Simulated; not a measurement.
**Two states of Fe₂BrClO₂**

```yaml
crystal:
  lattice:
    - [3.78321, -0.01846, -0.02280]
    - [-0.01624, 3.27580, 0.00155]
    - [-0.04651, 0.00359, 7.68173]
  atoms:
    - { symbol: Fe, position: [0.98560, 0.51672, 0.08569] }
    - { symbol: Fe, position: [0.49172, 0.09032, 0.90072] }
    - { symbol: O, position: [0.00612, 0.96579, 0.91939] }
    - { symbol: O, position: [0.46262, 0.55016, 0.08766] }
    - { symbol: Cl, position: [0.03387, 0.98004, 0.32027] }
    - { symbol: Br, position: [0.53677, 0.48425, 0.68016] }
```

Method: PBE, with U_eff = 3.06 eV on Fe d (all-electron-ortho-atomic projectors); PAW, plane waves to 420 eV, 5×6×3 (shifted by 0, 0.5, 0 steps) mesh, fermi-dirac occupations (width 0.1 eV), atoms fixed.

State A: Fe1 up, Fe2 up, O3 up, O4 up (collinear spin). State B: Fe1 up, Fe2 down (collinear spin).

Problem. Compare the two self-consistent states.

Solution. State B is lower by 11.8 meV an atom at zero smearing; in free energy at this smearing B lies -8.6 meV an atom from A.

```tsv
state	free energy (meV/atom)	largest moment in a small sphere (μB)	net moment (μB/cell)	gap on mesh (eV)	pressure (GPa)	largest force (eV/Å)
A	8.6	3.52	9.06	metal	14.7	4.17
B	0.0	3.56	0.01	0.52	16.3	4.18
```

Origin: a cell with a point defect, so it need not be a known compound. Caveats: an odd or shifted mesh can miss the band edges, so this level's true gap may be smaller; atoms or cell far from equilibrium; gaps of Fe, Co and Ni magnets come out low on these datasets; another magnetic order, which this cell may not hold, can open a gap; the k mesh is coarse if the cell is a metal.

Time and hardware: of two timed runs behind this (inputs of 6 atoms), the shorter took 60 s of wall time and the longer 71 s, on one thread of Arm Neoverse V1. Launch command: `dft run input.yaml --threads 1 --pin off --max-ram 2560MiB --backend cpu --events-out ev --progress --plain --runs-dir out`. The hosts were shared, and the program was a development build.
